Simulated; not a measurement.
## Co, omega (AlB2-type): geometry optimisation

Method: DFT, revPBE, plane waves (420 eV) with PAW, scalar-relativistic. The PAW files were generated under PBE, with cores re-solved for the functional.

k-point mesh 9×9×13, Fermi-Dirac smearing 0.05 eV, starting moments 1.70 ×3 μB. Cell and atoms relax.

Starting structure:

```
Co
1.0
     3.97014    0.00000    0.00000
    -1.98507    3.43825    0.00000
     0.00000    0.00000    2.43370
Co
3
Direct
  0.00000 0.00000 0.00000
  0.33333 0.66667 0.50000
  0.66667 0.33333 0.50000
```

Question: The pressure at the start is 3.7 GPa. By how much does the volume change?

Answer: From 11.07 to 11.28 Å³ per atom, 1.8 %. The final cell has a = 3.989 Å, c = 2.454 Å (c/a = 0.615).

Question: How much energy does the relaxation gain?

Answer: 2.4 meV per atom.

Question: Which magnetic state does it end in?

Answer: ferromagnetic, net 1.67 μB per atom; moments 1.77 ×2, 1.71 μB.

Timing: the revPBE relaxation behind this (3 atoms in its input) took 41 s of wall time on 2 threads (processor not recorded). The program was a development build.
